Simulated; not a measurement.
⁶⁷Zn nuclear quadrupole resonance in ZnH2SO5

Cell: a structure deposited in the COD whose atoms were relaxed with PBE, the cell held.

```cif
data_structure
_symmetry_space_group_name_H-M 'P 1'
_symmetry_Int_Tables_number 1
_cell_length_a 5.1376
_cell_length_b 5.1376
_cell_length_c 7.5030
_cell_angle_alpha 107.341
_cell_angle_beta 107.341
_cell_angle_gamma 95.254
_cell_volume 176.87
loop_
_atom_site_label
_atom_site_type_symbol
_atom_site_fract_x
_atom_site_fract_y
_atom_site_fract_z
_atom_site_occupancy
Zn1 Zn 0.00000 0.50000 0.00000 1
Zn2 Zn 0.50000 0.00000 0.50000 1
H3 H 0.05173 0.12459 0.70557 1
H4 H 0.87541 0.94827 0.79443 1
H5 H 0.94827 0.87541 0.29443 1
H6 H 0.12459 0.05173 0.20557 1
S7 S 0.40585 0.59415 0.75000 1
S8 S 0.59415 0.40585 0.25000 1
O9 O 0.30786 0.71788 0.59321 1
O10 O 0.28212 0.69214 0.90679 1
O11 O 0.69214 0.28212 0.40679 1
O12 O 0.71788 0.30786 0.09321 1
O13 O 0.71812 0.67604 0.83758 1
O14 O 0.32396 0.28188 0.66242 1
O15 O 0.28188 0.32396 0.16242 1
O16 O 0.67604 0.71812 0.33758 1
O17 O 0.88759 0.11241 0.75000 1
O18 O 0.11241 0.88759 0.25000 1
```

Atoms are numbered from 1 in the order listed; like atoms form one site, named after its first atom.

All values are calculated (DFT, r2SCAN, plane waves and PAW, scalar-relativistic, 500 eV cutoff, Γ-centred 5×5×4 k-points, Fermi–Dirac smearing 0.02 eV), not measured.

⁶⁷Zn: I = 5/2, Q = 122.0 mb (year-2017 value). Static lattice, zero field.

Question: Predict the zero-field ⁶⁷Zn lines of each site.

Answer: For I = 5/2 and η = 0 the lines are 3|C_Q|/20 and twice that; η pulls their ratio below 2. At large η the states mix, and weaker lines appear at sums of the main ones; lines under 5 % of the strongest are left out.

| site | atoms | V_zz (10²¹ V/m²) | C_Q (MHz) | η | line frequencies (MHz) |
| --- | --- | --- | --- | --- | --- |
| Zn | 1, 2 | 2.23 | 6.57 | 0.91 | 1.64, 1.76, 3.40 |

At this cell the principal stresses reach 5 GPa in size with r2SCAN, which can matter for small gradients. The largest force is 0.6 eV/Å, so the atoms aren't at the calculated equilibrium and relaxing them would move these values. With these PAW files V_zz is typically within 2 to 3 % of all-electron values, but misses above 10 % occur on Zn. The entry's hydrogen positions were far off; the other atoms hardly move on relaxation.

Hardware: 1 thread of Arm Neoverse V1 (aarch64; 8 cores open to the job, memory cap 3.0 GiB, no GPU), a shared host with a load of 0.6 a core. Wall time 76 s, CPU time 77 s, peak memory 1 GiB.
